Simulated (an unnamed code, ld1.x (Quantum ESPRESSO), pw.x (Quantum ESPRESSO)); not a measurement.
Equation-of-state test of one PAW potential (Cd)

```json
{
 "Element": "Cd (Z = 48)",
 "Generator": "ld1.x (Quantum ESPRESSO) 7.5",
 "Type": "PAW",
 "Functional": "PBE",
 "Relativity": "scalar-relativistic",
 "Frozen core": "[Kr] 4d10",
 "Valence charge": "2",
 "Reference configuration": "5s2 5p0",
 "Partial waves": "5s (bound): rcut 1.90, rcutus 2.55 bohr; 5s channel at 4.65 Ry: rcut 1.90, rcutus 2.55 bohr; 5p (bound, empty): rcut 2.70, rcutus 3.20 bohr; 5p channel at 0.2 Ry: rcut 2.70, rcutus 3.20 bohr; 5d channel at 0.2 Ry: rcut 2.40, rcutus 3.25 bohr",
 "Local potential": "all-electron potential smoothed inside 3.20 bohr (lloc = -1)",
 "Core correction": "Bessel-smoothed model core inside 2.54 bohr",
 "Augmentation charge": "PSQ, inside the norm-conserving radii"
}
```

Atomic tests: cutoffs needed: 6 Ry and 6 Ry (the cutoffs (Ry, on a coarse ladder) from which the occupation-weighted sum of valence levels, in a spherical-Bessel basis at the reference potential, stays within 10 and 1 mRy of its value at 400 Ry); ghost test: no extra level below or beside the all-electron valence levels (s, p, d, f tested) (spherical-Bessel basis up to 400 Ry, 20 bohr box); largest excitation error: -272 meV (all-electron minus pseudo) for 5s0 5p1, out of 5 test configurations.

Crystal test: bcc Cd in pw.x 7.5, no spin, 13³ k-points, Fermi–Dirac smearing 0.01 Ry, cutoffs 40/320 Ry. The reference is all-electron LAPW (unnamed code) with the same functional, mesh and smearing; V0 and B0 come from Birch–Murnaghan fits to the pressures at five volumes. Errors are pseudo minus all-electron; Δ is the rms difference of the E(V) curves that follow from these fits, minima aligned, over ±6 % about the mean V0. Mesh and smearing are coarse, so the numbers serve the comparison and aren't converged zero-temperature values; the lattice is a test structure that the element need not adopt.

All-electron: a0 = 3.603 Å (V0 = 23.38 Å³/atom), B0 = 37.4 GPa.

Question: How far does the potential miss the all-electron equation of state?

Answer: mean pressure error (GPa): -2.51. The pressure does not cross zero within the volumes sampled, so no fit is given. The largest radius (3.25 bohr) exceeds half the bond length (2.95 bohr), so the spheres overlap, which is one possible source of error among others. This is a poor potential for the solid.

```tsv
V (Å³/atom)	P all-electron (GPa)	P pseudo (GPa)
22.321	2.01	-1.06
22.909	0.82	-1.93
23.496	-0.18	-2.65
24.083	-1.00	-3.24
24.671	-1.68	-3.71
```

Question: At the middle volume, how do free energy and pressure move when the wave cutoff is lowered (ecutrho held at 320 Ry)?

Answer:

| cutoff (Ry) | shift of F (meV/atom) | shift of P (GPa) |
| --- | --- | --- |
| 18 | +0.4 | -0.00 |
| 24 | +0.1 | -0.00 |
| 32 | +0.1 | -0.00 |

The run at the middle volume (84 k-points, 7 iterations) took about 8.7 s on one core of a shared host (Neoverse-V1, 32 threads, 247 GiB, load 11).
